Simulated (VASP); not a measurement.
CaF2: band structure with PBE

CaF2:

```
Ca F
1.0
     3.58553    0.00000    0.00000
    -1.79277    3.10516    0.00000
     0.00000    0.00000    4.30609
Ca F
1 2
Direct
  0.00000 0.00000 0.00000
  0.33333 0.66667 0.77661
  0.66667 0.33333 0.22339
```

The cell was built by a generator and needn't be a form met in nature.

```yaml
Program: VASP 6.6.1
Task: band structure
Functional: PBE
Potentials_or_basis: VASP PAW PBE potentials, release 64 (Ca_pv, F)
Cutoff: 900 eV
k_mesh: 9 × 9 × 6
Occupations: fermi-dirac, width 0.05 eV
Spin: no spin polarisation
Further_INCAR_settings: ALGO = Normal; EDIFF = 1e-07
```

```
Band gap on the k mesh  : 6.57 eV, direct
Band gap along the path : 6.57 eV, direct
```

Levels at the corners of the path, in eV from the valence-band top:
| point | band 9 | band 10 | band 11 | band 12 | band 13 | band 14 |
| --- | --- | --- | --- | --- | --- | --- |
| Γ | -0.36 | -0.36 | 0.00 | 6.57 | 9.29 | 9.29 |
| M | -0.89 | -0.65 | -0.58 | 8.00 | 8.52 | 10.15 |
| M | -0.89 | -0.65 | -0.58 | 8.00 | 8.52 | 10.15 |
| K | -0.67 | -0.67 | -0.39 | 8.02 | 9.03 | 9.03 |
| K | -0.67 | -0.67 | -0.39 | 8.02 | 9.03 | 9.03 |
| Γ | -0.36 | -0.36 | 0.00 | 6.57 | 9.29 | 9.29 |
| Γ | -0.36 | -0.36 | 0.00 | 6.57 | 9.29 | 9.29 |
| A | -0.87 | -0.48 | -0.48 | 9.08 | 9.09 | 9.09 |
| A | -0.87 | -0.48 | -0.48 | 9.08 | 9.09 | 9.09 |
| L | -0.75 | -0.36 | -0.15 | 8.53 | 9.62 | 10.01 |
| L | -0.75 | -0.36 | -0.15 | 8.53 | 9.62 | 10.01 |
| H | -0.72 | -0.34 | -0.34 | 9.20 | 9.20 | 9.70 |
| H | -0.72 | -0.34 | -0.34 | 9.20 | 9.20 | 9.70 |
| A | -0.87 | -0.48 | -0.48 | 9.08 | 9.09 | 9.09 |
| L | -0.75 | -0.36 | -0.15 | 8.53 | 9.62 | 10.01 |
| M | -0.89 | -0.65 | -0.58 | 8.00 | 8.52 | 10.15 |
| K | -0.67 | -0.67 | -0.39 | 8.02 | 9.03 | 9.03 |
| H | -0.72 | -0.34 | -0.34 | 9.20 | 9.20 | 9.70 |

Wall time 11 min on 1 thread of AMD EPYC 7571, on a shared host, peak memory 0.41 GiB.

Caveat: the log is that of the step along the path at fixed density, whose energy, stress, charges and moments have no meaning. A hybrid or GW would open this gap; PBE tends to underestimate it.
